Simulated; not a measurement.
## Eu4Ti3O12 with kpoints.mp_grid.grid changed

All numbers are calculated (PBE+U (Eu 6 eV, Ti 3 eV), collinear spin, no spin-orbit coupling; PAW set soft_2, 420 eV, k-mesh 3×3×3), not measured. These are the settings of the reference run.

Cell:

```
cell
1.0
    -3.9459    3.9459    3.9459
     3.9459   -3.9459    3.9459
     3.9459    3.9459   -3.9459
Eu Ti O
4 3 12
Direct
  0.5000 0.5000 0.0000
  0.0000 0.0000 0.0000
  0.0000 0.5000 0.5000
  0.5000 0.0000 0.5000
  0.0000 0.0000 0.5000
  0.0000 0.5000 0.0000
  0.5000 0.0000 0.0000
  0.5000 0.7606 0.7606
  0.0000 0.2500 0.7500
  0.0000 0.7500 0.2500
  0.5000 0.2394 0.2394
  0.7606 0.7606 0.5000
  0.2394 0.2394 0.5000
  0.2500 0.7500 0.0000
  0.7500 0.2500 0.0000
  0.7606 0.5000 0.7606
  0.2500 0.0000 0.7500
  0.2394 0.5000 0.2394
  0.7500 0.0000 0.2500
```

The reference run of this cell is solved again as a single point with these keys changed:

| key | reference run | changed run |
| --- | --- | --- |
| kpoints.mp_grid.grid | [3, 3, 3] | [4, 4, 4] |

**Question.** How far do the results move?

**Answer.** 

```
                                    quantity  reference run  changed run
energy, changed less reference (meV an atom)              0         -0.7
                        largest force (eV/Å)           0.00         0.01
                        gap on the mesh (eV)           0.00         0.00
                     moment of the cell (μB)          24.00        24.00
```

The results hardly move, so this setting matters little here. It took 21 iterations.

Caveats: the reference run: a carrier lies in a band of the host or at its edge, so the energy may hold band filling; the reference run: bands were filled unevenly over the k points at some point of the run; the reference run: open f or d shells may hold a state above the lowest; a single point, atoms not relaxed again.

Run times: 5 timed runs behind this (inputs of 5 to 20 atoms) took 1.6 to 6.3 s of wall time each (median 3.5 s), on 8 threads of AMD EPYC 9R45 (Zen 5). Among them: PBE+U single point (20 atoms), 3 s; PBE+U cell relaxation (5 atoms), 3.5 s; PBE+U relaxation (19 atoms), 6.3 s. Launch command: `dft run input.yaml --threads 8 --pin off --max-ram 14336MiB --backend cpu --events-out ev --progress --plain --runs-dir out`. The times give a sense of scale, and aren't a controlled comparison. The machines were shared, and the program was a development build.
